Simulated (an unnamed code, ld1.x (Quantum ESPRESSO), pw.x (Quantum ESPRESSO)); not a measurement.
# Equation-of-state test of one TM potential (P)

- Element: phosphorus (P)
- Generator: ld1.x (Quantum ESPRESSO) 7.5
- Type: norm-conserving Troullier–Martins (Kleinman–Bylander form)
- Functional: PBE
- Relativity: scalar-relativistic
- Frozen core: [Ne]
- Valence charge: 5
- Reference configuration: 3s1.75 3p3.25
- Partial waves: 3s (bound): rc 1.40 bohr; 3p (bound): rc 1.65 bohr; 3d channel at 0.3 Ry: rc 1.65 bohr
- Local potential: the d channel
- Core correction: Bessel-smoothed model core inside 0.80 bohr

Crystal test: fcc P in pw.x 7.5, no spin, 14³ k-points, Fermi–Dirac smearing 0.01 Ry, cutoffs 60/240 Ry. The reference is all-electron LAPW (unnamed code) with the same functional, mesh and smearing; V0 and B0 come from Birch–Murnaghan fits to the pressures at five volumes. Errors are pseudo minus all-electron; Δ is the rms difference of the E(V) curves that follow from these fits, minima aligned, over ±6 % about the mean V0. Mesh and smearing are coarse, so the numbers serve the comparison and aren't converged zero-temperature values; the lattice is a test structure that the element need not adopt.

```tsv
V (Å³/atom)	P all-electron (GPa)	P pseudo (GPa)
14.029	3.66	2.86
14.398	1.11	0.36
14.767	-1.13	-1.83
15.136	-3.12	-3.79
15.505	-4.89	-5.52
```

All-electron: a0 = 3.878 Å (V0 = 14.58 Å³/atom), B0 = 88.9 GPa.

Pseudopotential: mean pressure error (GPa): -0.71; a0 (Å): 3.867; a0 error (%): -0.27; B0 error (%): +1.3; Δ (meV/atom): 2.3.

Task: At the middle volume, how do free energy and pressure move when the wave cutoff is lowered (ecutrho kept at four times it)?

Result:

| cutoff (Ry) | shift of F (meV/atom) | shift of P (GPa) |
| --- | --- | --- |
| 27 | +61.1 | +9.78 |
| 36 | +34.6 | -1.50 |
| 48 | +2.5 | +0.29 |

The run at the middle volume (104 k-points, 7 iterations) took about 11 s on one core of a shared host (Neoverse-N1, 64 threads, 124 GiB, load 59).
